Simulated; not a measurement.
Level of theory: DFT PBE, scalar-relativistic, plane waves, PAW. All cells share a 420 eV cutoff and Γ-centred k meshes spaced at most about 0.3 Å⁻¹ (about 0.25 or finer for metals, 2π included). No spin polarisation.

These are static total energies at zero pressure.

Task: Order these relaxed structures of ZnPd₄F₃ by energy, lowest first, with the energy over the lowest of them.
1.

```
CELL_PARAMETERS angstrom
3.99808 0.00000 0.00000
0.00000 3.99808 0.00000
0.00000 0.00000 7.58941
ATOMIC_POSITIONS crystal
Zn 0.00000 0.00000 0.50000
Pd 0.00000 0.50000 0.17981
Pd 0.50000 0.00000 0.82019
Pd 0.00000 0.50000 0.82019
Pd 0.50000 0.00000 0.17981
F 0.00000 0.50000 0.50000
F 0.50000 0.00000 0.50000
F 0.00000 0.00000 0.00000
```

2.

```
CELL_PARAMETERS angstrom
5.46590 0.00000 0.00000
-2.73295 4.73361 0.00000
0.00000 0.00000 4.47448
ATOMIC_POSITIONS crystal
Zn 0.00000 0.00000 0.00000
Pd 0.50000 0.00000 0.50000
Pd 0.00000 0.50000 0.50000
Pd 0.50000 0.50000 0.50000
Pd 0.00000 0.00000 0.50000
F 0.50000 0.00000 0.00000
F 0.00000 0.50000 0.00000
F 0.50000 0.50000 0.00000
```

Result: 2 (0 meV/atom), 1 (30 meV/atom). Forms: cell 2 P6/mmm; cell 1 P4/mmm. Counting F atoms around Pd and Zn (those within 1.25 times the shortest such distance or 1.15 times the sum of covalent radii; the shortest distance is added where it is long for a bond; a slash parts the counts of unlike sites): cell 2 has Zn 6 from 2.7 Å, Pd 2/12 from 3.5 Å; cell 1 has Zn 4, Pd 3 from 2.4 Å. Both come from invented guesses. The lowest form computed isn't among them: it has space group Cmmm (No. 65), 15.0 Å³/atom and lies 74 meV/atom below the best shown.

In P6/mmm, P4/mmm an odd number of electrons in the primitive cell allows no gap without spin; a larger cell or a magnetic state could open one. A magnetic state wasn't ruled out in cells without spin, among them P6/mmm, P4/mmm. Cells relaxed within their symmetry can be saddle points. Some structure types and database cells were kept out of the candidates from the start, so a known form may be missing.
